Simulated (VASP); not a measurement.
# Ga (I4_1/amd) in VASP: notebook, part 2 of 2

VASP 6.6.1. Earlier steps stand in the parts before.

## 3. Relaxation of cell and atoms, LDA

This run uses another cell than the first one, of 17.75 Å³/atom, 0.985 times its volume.

Input file INCAR:

```
PREC = Accurate
ENCUT = 600
EDIFF = 1E-7
ISMEAR = 0
SIGMA = 0.03
LREAL = F
LASPH = T
NELM = 80
ALGO = Normal
ISIF = 3
LWAVE = F
LCHARG = F
GGA = CA
IBRION = 2
NSW = 90
EDIFFG = -0.005
```

Input file KPOINTS:

```
Automatic mesh
0
Gamma
  14 14 14
```

Input file POSCAR:

```
Ga                                      
1.0
   -2.5903904540      2.5903904540      1.3226517467
    2.5903904540     -2.5903904540      1.3226517467
    2.5903904540      2.5903904540     -1.3226517467
  Ga            
     2
Direct
     0.0000000000000000    0.0000000000000000    0.0000000000000000
     0.7500000000000000    0.2500000000000000    0.5000000000000000
```

Potentials or basis: VASP PAW LDA potentials, release 64 (Ga_d).

Run with:

```
> cat potpaw_LDA.64/Ga_d/POTCAR > POTCAR
> mpirun -np 1 vasp_std > vasp.out
```

OUTCAR:

```text
PREC = Accurate
   ENCUT = 600
   EDIFF = 1E-7
   ISMEAR = 0
   LREAL = F
   LASPH = T
   NELM = 80
   ISIF = 3
   GGA = CA
   IBRION = 2
   NSW = 90
   EDIFFG = -0.005

 ion  position               nearest neighbor table
   1  0.000  0.000  0.000-   2 2.67   2 2.67   2 2.67   2 2.67
   2  0.750  0.250  0.500-   1 2.67   1 2.67   1 2.67   1 2.67

  LATTYP: Found a body centered tetragonal cell.
 ALAT       =     5.1807809080
 C/A-ratio  =     0.5105993750

  Lattice vectors:

 A1 = (  -2.5903904540,   2.5903904540,   1.3226517467)
 A2 = (   2.5903904540,  -2.5903904540,   1.3226517467)
 A3 = (   2.5903904540,   2.5903904540,  -1.3226517467)

Analysis of symmetry for initial positions (statically):
=====================================================================
 Subroutine PRICEL returns:
 Original cell was already a primitive cell.

 Routine SETGRP: Setting up the symmetry group for a
 body centered tetragonal supercell.

 Subroutine GETGRP returns: Found 16 space group operations
 (whereof  8 operations were pure point group operations)
 out of a pool of 16 trial point group operations.

[... 206 lines left out ...]
  ext. energy  EPLUGINS =         0.00000000
  ---------------------------------------------------
  free energy    TOTEN  =        -7.07285384 eV

  energy without entropy =       -7.07257785  energy(sigma->0) =       -7.07271585

 E-fermi :   5.7254     XC(G=0): -11.5944

 val. band max:        5.7176515147   @ k =  -0.4286   0.5000   0.1429
 cond. band min:       5.7462180611   @ k =  -0.3571  -0.4286   0.0714
 fundamental gap:      0.0285665464
 Fermi energy:         5.7254416682

 k-point     1 :       0.0000    0.0000    0.0000
  band No.  band energies     occupation
      1      -9.5846      2.00000
      2      -9.5446      2.00000
      3      -9.5255      2.00000
      4      -9.4887      2.00000
      5      -9.1205      2.00000
      6      -9.1205      2.00000
[... 457 lines left out ...]
      4      -9.3375      2.00000
      5      -9.2825      2.00000
      6      -9.2805      2.00000
[... 9 lines left out ...]
     16      10.9032      0.00000
     17      11.0020      0.00000

 [... further k-points ...]
[... 5 lines left out ...]
  --------------------------------------------------------------------------------------
  -------------------------------------------------------------------------------------
  Total        0.0006989      0.0006989      0.0026731      0.0000000      0.0000000      0.0000000
  in kB        0.0315596      0.0315596      0.1207010      0.0000000      0.0000000      0.0000000
  external PRESSURE =       0.0612734 kB  Pullay stress =       0.0000000 kB

 VOLUME and BASIS-vectors are now :
 -----------------------------------------------------------------------------
  energy-cutoff  :      600.00
  volume of cell :       35.48
      direct lattice vectors                 reciprocal lattice vectors
    -2.590273375  2.590273375  1.322083488     0.000000000  0.193029819  0.378190942
     2.590273375 -2.590273375  1.322083488     0.193029819  0.000000000  0.378190942
     2.590273375  2.590273375 -1.322083488     0.193029819  0.193029819  0.000000000

 POSITION                                       TOTAL-FORCE (eV/Angst)
 -----------------------------------------------------------------------------------
      0.00000      5.18055      0.00000        -0.000000     -0.000000     -0.000000
      0.00000      2.59027      0.66104         0.000000      0.000000      0.000000
 -----------------------------------------------------------------------------------
    total drift:                               -0.000000     -0.000000      0.000000

  FREE ENERGIE OF THE ION-ELECTRON SYSTEM (eV)
  ---------------------------------------------------
  free  energy   TOTEN  =        -7.0728538414 eV

  energy  without entropy=       -7.0725778501  energy(sigma->0) =       -7.07271585

 reached required accuracy - stopping structural energy minimisation
```

OSZICAR:

```text
N       E                     dE             d eps       ncg     rms          rms(c)
DAV:   1     0.112363927927E+03    0.11236E+03   -0.15240E+04  8784   0.319E+03
DAV:   2    -0.417231444671E-01   -0.11241E+03   -0.11096E+03  8715   0.380E+02
DAV:   3    -0.706044293557E+01   -0.70187E+01   -0.69786E+01  9476   0.924E+01
DAV:   4    -0.715166544857E+01   -0.91223E-01   -0.91169E-01 10596   0.111E+01
DAV:   5    -0.715316890758E+01   -0.15035E-02   -0.15033E-02 10254   0.134E+00    0.146E+00
DAV:   6    -0.708795912519E+01    0.65210E-01   -0.13496E-01 11235   0.675E+00    0.693E-01
DAV:   7    -0.707451310176E+01    0.13446E-01   -0.20770E-02 11288   0.210E+00    0.199E-01
DAV:   8    -0.707284490905E+01    0.16682E-02   -0.23061E-03 10315   0.771E-01    0.175E-02
DAV:   9    -0.707284867599E+01   -0.37669E-05   -0.38061E-05 11178   0.720E-02    0.521E-03
DAV:  10    -0.707284811523E+01    0.56076E-06   -0.28183E-06 10471   0.225E-02    0.606E-04
DAV:  11    -0.707284809631E+01    0.18921E-07   -0.12984E-07  7363   0.560E-03
   1 F= -.70728481E+01 E0= -.70727077E+01  d E =-.707285E+01
       N       E                     dE             d eps       ncg     rms          rms(c)
DAV:   1    -0.707296012923E+01   -0.11201E-03   -0.15079E-03  9864   0.615E-01    0.597E-02
DAV:   2    -0.707287961045E+01    0.80519E-04   -0.17765E-04 10440   0.239E-01    0.286E-02
DAV:   3    -0.707285575186E+01    0.23859E-04   -0.26869E-05 11295   0.868E-02    0.650E-03
DAV:   4    -0.707285388595E+01    0.18659E-05   -0.43789E-06  9886   0.269E-02    0.124E-03
DAV:   5    -0.707285384142E+01    0.44529E-07   -0.24309E-07  7459   0.590E-03
   2 F= -.70728538E+01 E0= -.70727158E+01  d E =-.574511E-05
```

CONTCAR:

```text
Ga
   1.00000000000000
    -2.5902733750311544    2.5902733750311544    1.3220834884580539
     2.5902733750311544   -2.5902733750311544    1.3220834884580539
     2.5902733750311544    2.5902733750311544   -1.3220834884580539
  Ga
     2
Direct
     1.0000000000000000    0.0000000000000000    1.0000000000000000
     0.7500000000000000    0.2500000000000000    0.5000000000000000

  0.00000000E+00  0.00000000E+00  0.00000000E+00
  0.00000000E+00  0.00000000E+00  0.00000000E+00
```

It took 63 s on 1 thread of Intel Xeon 6975P-C (Granite Rapids), shared host; peak memory 0.27 GiB.

What came out:

| Property | Result |
| --- | --- |
| Free energy | -7.0729 eV |
| Relaxed volume | 17.74 Å³/atom |
| Relaxed cell | a = 3.894 Å, b = 3.894 Å, c = 3.894 Å, α = 96.62°, β = 96.62°, γ = 140.31° |
| Space group after relaxing (to 0.05 Å) | I4_1/amd (No. 141) |
| Energy gained by relaxing | 0.0 meV/atom |
| Ionic steps | 2 |
| Pressure after relaxing | 0.0 GPa |
| Band gap on the k mesh | none (metal or under the smearing width) |

Final structure:
```
Ga
1.0
    -2.59027    2.59027    1.32208
     2.59027   -2.59027    1.32208
     2.59027    2.59027   -1.32208
Ga
2
Direct
  0.00000 0.00000 0.00000
  0.75000 0.25000 0.50000
```

## 4. Relaxation of cell and atoms, r2SCAN

Input file INCAR:

```
PREC = Accurate
ENCUT = 600
EDIFF = 1E-6
ISMEAR = 0
SIGMA = 0.03
LREAL = False
LASPH = True
NELM = 80
ALGO = Normal
ISIF = 3
LWAVE = False
LCHARG = False
METAGGA = R2SCAN
LMIXTAU = True
IBRION = 2
NSW = 90
EDIFFG = -0.01
```

KPOINTS is that of step 3.

Input file POSCAR:

```
Ga
1.0
   -2.5464365500      2.5464365500      1.3900703200
    2.5464365500     -2.5464365500      1.3900703200
    2.5464365500      2.5464365500     -1.3900703200
Ga
2
Direct
    0.0000000000      0.0000000000      0.0000000000
    0.7500000000      0.2500000000      0.5000000000
```

Potentials or basis: VASP PAW PBE potentials, release 64 (Ga_d).

Run with:

```
> cat potpaw_PBE.64/Ga_d/POTCAR > POTCAR
> mpirun -np 1 vasp_std > vasp.out
```

Run time: 45 min. Hardware: 1 thread of Intel Xeon 6975P-C (Granite Rapids), shared host; peak memory 0.35 GiB.

The run converged. Its results:

```yaml
Free_energy: -22.6082 eV
Relaxed_volume: 18.66 Å³/atom
Relaxed_cell: a = 3.967 Å, b = 3.967 Å, c = 3.967 Å, α = 96.53°, β = 96.53°, γ = 140.57°
Space_group_after_relaxing_to_0.05_Å: I4_1/amd (No. 141)
Energy_gained_by_relaxing: 12.3 meV/atom
Ionic_steps: 12
Pressure_after_relaxing: 0.0 GPa
Band_gap_on_the_k_mesh: none (metal or under the smearing width)
```

Stress tensor (GPa, compression positive):
```
 0.04  0.00  0.00
 0.00  0.04  0.00
 0.00  0.00 -0.05
```

The path:
| step | energy change (eV) | largest force (eV/Å) | pressure (GPa) | volume (Å³) |
| --- | --- | --- | --- | --- |
| 1 | 0.0000 | 0.0000 | 2.39 | 36.05 |
| 2 | -0.0131 | 0.0000 | -0.14 | 37.47 |
| 3 | -0.0132 | 0.0000 | -0.40 | 37.64 |
| 4 | -0.0158 | 0.0000 | -0.42 | 37.55 |
| 5 | -0.0218 | 0.0000 | -0.07 | 37.28 |
| 6 | -0.0042 | 0.0000 | 1.59 | 36.65 |
| 7 | -0.0245 | 0.0000 | 0.32 | 37.12 |
| 8 | -0.0245 | 0.0000 | 0.35 | 37.11 |
| 9 | -0.0243 | 0.0000 | -0.36 | 37.54 |
| 10 | -0.0247 | 0.0000 | 0.09 | 37.28 |
| 11 | -0.0247 | 0.0000 | -0.02 | 37.33 |
| 12 | -0.0247 | 0.0000 | 0.01 | 37.32 |

Final structure:
```
CELL_PARAMETERS angstrom
-2.64054 2.64054 1.33808
2.64054 -2.64054 1.33808
2.64054 2.64054 -1.33808
ATOMIC_POSITIONS crystal
Ga 0.00000 0.00000 0.00000
Ga 0.75000 0.25000 0.50000
```

Levels at points of the mesh, in eV from the Fermi level:
```
           k point  band 11  band 12  band 13  band 14  band 15  band 16
(0.00, 0.00, 0.00)   -11.65    -1.24    -0.85    -0.85     4.66     9.94
(0.50, 0.00, 0.00)    -4.74    -4.26    -0.19     0.56     1.12     4.51
(0.50, 0.50, 0.00)    -8.79    -8.79     2.38     2.38     4.00     4.00
(0.50, 0.50, 0.50)    -6.63    -6.63    -4.64    -4.64    10.84    10.84
```

Caveat: the PAW data sets were made with another functional, which shifts forces and pressure a little.

## 5. Relaxation of cell and atoms, r2SCAN

This run uses another cell than the first one, of 18.66 Å³/atom, 1.035 times its volume.

Edit INCAR of step 4 so:

```diff
@@ -2,3 +2,3 @@
 ENCUT = 600
-EDIFF = 1E-6
+EDIFF = 1E-7
 ISMEAR = 0
@@ -16,2 +16,2 @@
 NSW = 90
-EDIFFG = -0.01
+EDIFFG = -0.005
```

KPOINTS is that of step 4.

Input file POSCAR:

```
Ga                                      
1.0
   -2.6405442283      2.6405442283      1.3380811418
    2.6405442283     -2.6405442283      1.3380811418
    2.6405442283      2.6405442283     -1.3380811418
  Ga            
     2
Direct
     0.0000000000000000    1.0000000000000000    1.0000000000000000
     0.7500000000000000    0.2500000000000000    0.5000000000000000
```

Run with:

```
> cat potpaw_PBE.64/Ga_d/POTCAR > POTCAR
> mpirun -np 1 vasp_std > vasp.out
```

Wall time 8.8 min (1 thread of Intel Xeon 6975P-C (Granite Rapids), shared host); peak memory 0.32 GiB.

It converged, with:

| Item | Value |
| --- | --- |
| Free energy | -22.6089 eV |
| Relaxed volume | 18.65 Å³/atom |
| Relaxed cell | a = 3.967 Å, b = 3.967 Å, c = 3.967 Å, α = 96.53°, β = 96.53°, γ = 140.58° |
| Space group after relaxing (to 0.05 Å) | I4_1/amd (No. 141) |
| Energy gained by relaxing | 0.0 meV/atom |
| Ionic steps | 2 |
| Pressure after relaxing | 0.0 GPa |
| Band gap on the k mesh | none (metal or under the smearing width) |

Final structure:
```xyz
2
Lattice="-2.6405 2.6405 1.3376 2.6405 -2.6405 1.3376 2.6405 2.6405 -1.3376" Properties=species:S:1:pos:R:3 pbc="T T T"
Ga   -2.6405    2.6405    1.3376
Ga    0.0000    2.6405    0.6688
```

Levels at points of the mesh, in eV from the Fermi level:
| k point | band 10 | band 11 | band 12 | band 13 | band 14 | band 15 | band 16 | band 17 |
| --- | --- | --- | --- | --- | --- | --- | --- | --- |
| (0.00, 0.00, 0.00) | -15.06 | -11.65 | -1.25 | -0.85 | -0.85 | 4.66 | 9.94 | 9.94 |
| (0.50, 0.00, 0.00) | -15.06 | -4.74 | -4.26 | -0.19 | 0.57 | 1.12 | 4.52 | 6.36 |
| (0.50, 0.50, 0.00) | -15.19 | -8.79 | -8.79 | 2.38 | 2.38 | 4.00 | 4.00 | 12.32 |
| (0.50, 0.50, 0.50) | -15.22 | -6.63 | -6.63 | -4.65 | -4.65 | 10.85 | 10.85 | 13.96 |

Caveat: the PAW data sets were made with another functional, which shifts forces and pressure a little.
